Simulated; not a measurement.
**ScCoS2, settings compared**

Launch command:

```bash
dft run input.yaml --threads 1 --pin off --max-ram 2560MiB --backend cpu --events-out ev --progress --plain --runs-dir out
```

Input:

```yaml
crystal:
  lattice:
    - [1.84140465, 3.18940414, 0.0]
    - [-1.84140465, 3.18940414, 0.0]
    - [0.0, 0.0, 6.01552792]
  atoms:
    - { symbol: S, position: [0.3333, 0.3334, 0.776] }
    - { symbol: S, position: [0.6667, 0.6666, 0.2542] }
    - { symbol: Co, position: [0.3333, 0.3334, 0.4126] }
    - { symbol: Sc, position: [0.0, 0.0, 0.0] }
  symmetry: { tolerance: 0.0003 }
kpoints:
  mp_grid: { grid: [6, 6, 3], shift: [0, 0, 0] }
magnetization:
  spin_polarized: false
scf:
  occupations: { method: methfessel_paxton, width: 0.0913 }
hamiltonian:
  pseudopotentials: { kind: paw }
  xc: r2scan
basis:
  ecutwfc: 500
output:
  forces: true
  stress: true
  eigenvalues: true
  write_density: true
  write_potential: true
  elf: true
  volumetric_format: npy
```

Origin of the cell: a known structure type with other elements, at an estimated volume, so it need not be a known compound.

Output of this run (shortened):

```
Warning: the atoms were moved onto the symmetric positions of the space group found under crystal.symmetry.tolerance 3.0e-4 (fractional; no operation is sought that the atoms, as they stand i […]
Pseudopotentials: kind: paw
Pseudopotential: S, paw, valence charge 6, recommended cutoff 500 eV (meta_gga), S.paw
Pseudopotential: Co, paw, valence charge 17, recommended cutoff 500 eV (meta_gga), Co.paw
Pseudopotential: Sc, paw, valence charge 11, recommended cutoff 500 eV (meta_gga), Sc.paw
Functional definition: r2SCAN
  exchange = r2scan_x(k0 = k0, k1 = k1, a1 = a1)
  correlation = r2scan_c
Crystal: 4 atoms, lattice volume = 70.658 Å³
Basis set: ecut = 500 eV, 1785 PW (Γ), exchange–correlation on 108×108×180 points (64 copies of the dense FFT grid, shifted against one another)
Bands: 24, of which v1, the nominal top of the filled ones, is band 20 counted from 1 (19 counted from 0)
[… 12 lines left out …]
Initial density: superposition of atomic densities (neutral atoms: chi_scale 0, normalization atom), corrected by the library's trained network
Functional: x = r2scan, c = r2scan; τ floored in thin density (d = 2e-4 eV/Å³)
SCF iter   1: F=—  HF=-9088.288541 eV  Δρ=2.19e-2  dr2=3.65e-1  dr2_τ=6.36e-2
SCF iter   2: F=—  HF=-9088.388900 eV  S|Δr|=    0.00e0  Δρ=2.24e-2  dr2=2.55e-1  dr2_τ=4.27e-3  defer=1
SCF iter   3: F=—  HF=-9088.368985 eV  S|Δr|=    0.00e0  Δρ=9.70e-3  dr2=7.42e-2  dr2_τ=3.79e-4  defer=1
SCF iter   4: F=—  HF=-9088.363702 eV  S|Δr|=    0.00e0  Δρ=2.56e-3  dr2=6.99e-3  dr2_τ=3.00e-4  defer=1
SCF iter   5: F=—  HF=-9088.363871 eV  S|Δr|=    0.00e0  Δρ=1.04e-3  dr2=1.23e-3  dr2_τ=2.34e-5  defer=1
SCF iter   6: F=—  HF=-9088.363834 eV  S|Δr|=    0.00e0  Δρ=2.76e-4  dr2=2.41e-4  dr2_τ=1.90e-6  defer=1
SCF iter   7: F=—  HF=-9088.363822 eV  S|Δr|=    0.00e0  Δρ=4.59e-4  dr2=1.46e-4  dr2_τ=3.53e-6  defer=1
SCF iter   8: F=—  HF=-9088.363812 eV  S|Δr|=    0.00e0  Δρ=1.12e-4  dr2=9.42e-6  dr2_τ=4.75e-7  defer=1
SCF iter   9: F=—  HF=-9088.363801 eV  S|Δr|=    0.00e0  Δρ=1.41e-4  dr2=1.22e-5  dr2_τ=1.34e-7  defer=1
SCF iter  10: F=-9088.363800 eV  HF=-9088.363800 eV  S|Δr|=    0.00e0  Δρ=1.50e-5  dr2=8.44e-8  dr2_τ=5.88e-9
SCF 1 converged in 10 iterations: F = -9088.363800 eV  dr2 = 8.44e-8
SCF converged after 10 iterations
Stability not checked: this state was not tested for a lower state beside it, because cold or Methfessel-Paxton smearing, or corrected tetrahedra, fill the levels in a way that the test cannot read (fill_not_monotonic; […]
Free energy (F): -9088.363800 eV
Harris-Foulkes:  -9088.363800 eV  (|F-HF|=3.57e-9)
Internal energy: -9088.358476 eV  (E = F + TS)
E sigma→0 (E₀):  -9088.362469 eV
Entropy (-TS):   -0.005324 eV (-1.331 meV/atom)
Fermi energy:    9.926440 eV
--- Per-component energies (eV) ---
  E_band       = -557.189092
  E_kinetic    = 930.651565
  E_local      = -5303.774726  (includes V_loc(G=0)·N_el)
  E_nonlocal   = 602.272931
  E_hartree    = 2195.011418
  E_xc         = -441.824950
  E_vxc        = -560.764671  (∫ρ·V_xc dr)
  E_paw        = -3711.803914  (= ΣΔE_a)
  E_vpaw       = -648.088164  (= ΣTr[D̂ρ^β])
  E_aug_tail   = 0.000041  (compensation charges beyond the density's cutoff)
  E_vtau       = 32.502108  (kinetic-family band-sum trace: ∫τ·v_τ [+ j·A + Jᵃ·Aᵃ] dr)
  E_ewald      = -3358.137610
  E_core_change = -0.753232  (= ΣΔE_core)
  E_smearing   = -0.005324  (= −TS)
  Σ components = -9088.363800   (vs F -9088.363800, Δ=0.00e0)
--- Forces (eV/Å), atoms counted from 1 ---
  atom   1  S      0.000000     0.000000    -0.374382
  atom   2  S      0.000000    -0.000000     1.957124
  atom   3  Co    -0.000000    -0.000000    -1.862099
  atom   4  Sc     0.000000     0.000000     0.279340
  max |Σ_I F_I| component: 1.64e-5 eV/Å
--- Stress (GPa, compression-positive) ---
       -4.958881       0.000000      -0.000000
        0.000000      -4.958881       0.000000
       -0.000000       0.000000      -2.835962
  P = ⅓ Tr σ = -4.2512 GPa (-42.512 kbar)
```

The same input was run again with these changes:

1. `kpoints.mp_grid.grid` [6, 6, 3] → [4, 4, 2]; `hamiltonian.hubbard` default → { sites: [{ species: Sc, l: d, u_eff: 1.0 }], double_counting: amf }; `scf.initial_density.chi_scale` default → 0.3
2. `accuracy` default → low
3. `hamiltonian.hubbard` default → { sites: [{ species: Co, l: d, u_eff: 4.0 }], double_counting: fll }
4. `kpoints.mp_grid.grid` [6, 6, 3] → [3, 3, 2]

```tsv
run	end	SCF iterations	P (GPa)	max force component (eV/Å)	gap on mesh (eV)	moment (μB)	ΔE(σ→0) (meV/atom)
base	converged	10	-4.25	1.957	none	–	0
1	converged	16	-3.97	1.889	none	–	–
2	converged	10	-4.25	1.957	none	–	0.00
3	converged	14	-2.33	1.613	none	–	–
4	converged	11	-3.53	2.218	none	–	49.13
```

Energies are compared only where functional, datasets, charge and starting cell are the same.

Not properties of the system: run 1 (too coarse or loose: `kpoints.mp_grid.grid` = [4, 4, 2]), run 4 (too coarse or loose: `kpoints.mp_grid.grid` = [3, 3, 2]).

Caveats of the base run: no spin polarisation, so a magnetic state may lie lower; the k mesh is coarse if the cell is a metal.

Time of the base run: 5.8 s on 1 thread of Intel(R) Xeon(R) 6975P-C (Granite Rapids), on a shared host, peak memory 0.5 GiB, from the program's own first density.
